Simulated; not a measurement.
## How settings move the G0W0 gap of MgBr2 (3R-MoS2 type)

MgBr2 in the 3R-MoS2 structure, relaxed with r2SCAN+rVV10; one-shot G0W0 without spin-orbit coupling. The cell comes from a prototype generator: it can be a known phase or a hypothetical one. Spin polarisation is off.

Space group R3m:H (No. 160). a = 3.723 Å, b = 3.723 Å, c = 19.899 Å, α = 90.00°, β = 90.00°, γ = 120.00°
```json
{"atom": "Mg", "site": "3a", "symmetry": "3m", "x": "0.6667", "y": "0.3333", "z": "0.3333"}
{"atom": "Br", "site": "3a", "symmetry": "3m", "x": "0.3333", "y": "0.6667", "z": "0.0835"}
{"atom": "Br", "site": "3a", "symmetry": "3m", "x": "0.0000", "y": "0.0000", "z": "0.2498"}
```

Gaps are read over the mesh points alone. G0W0 values are finite-basis, finite-mesh values.
```
 start  potentials      frequency model   mesh  empty bands  screening cutoff (eV)  Kohn-Sham gap (eV)  G0W0 gap (eV)        rough cost
   PBE         PAW  contour deformation  4×4×4          129                     80                3.50           5.31  2.6 core-minutes
   PBE         PAW  contour deformation  4×4×4          299                    140                3.50           5.49   12 core-minutes
   PBE         PAW  contour deformation  4×4×4          550                    210                3.50           5.57   50 core-minutes
 HSE06         PAW  contour deformation  4×4×4          299                    140                4.63           6.04   15 core-minutes
   LDA         PAW  contour deformation  4×4×4          299                    140                3.19           5.33   10 core-minutes
r2SCAN         PAW  contour deformation  4×4×4          299                    140                4.25           5.85   12 core-minutes
   PBE         PAW     Godby-Needs pole  4×4×4          299                    140                3.50           5.47   12 core-minutes
   PBE         PAW  contour deformation  6×6×6          129                     80                3.50           5.31   21 core-minutes
```

G0W0 moves the gap on the mesh from 3.50 eV (PBE) to 5.57 eV (T to Γ). Renormalisation factors Z lie between 0.78 and 0.83.

Raising bands and cutoff together moves the gap by +0.18 eV (80 to 140 eV), then +0.08 eV (140 to 210 eV); the last step is still large, so the basis limit isn't reached. Starting from HSE06 (4.63 eV against PBE's 3.50 eV) gives 6.04 eV, +0.55 eV from G0W0@PBE at the same screening cutoff. Starting from LDA (3.19 eV against PBE's 3.50 eV) gives 5.33 eV, -0.16 eV from G0W0@PBE at the same screening cutoff. Starting from r2SCAN (4.25 eV against PBE's 3.50 eV) gives 5.85 eV, +0.36 eV from G0W0@PBE at the same screening cutoff. The Godby-Needs plasmon pole differs from contour deformation by -0.02 eV. A 6×6×6 mesh in place of 4×4×4 changes the opening over PBE by -0.01 eV (the gap on the mesh by 0.00 eV). r2SCAN runs take a wave cutoff of 500 eV.

Hardware for the timed runs behind this: 2 threads of Arm Neoverse V1. The hosts were shared, and the program was a development build.
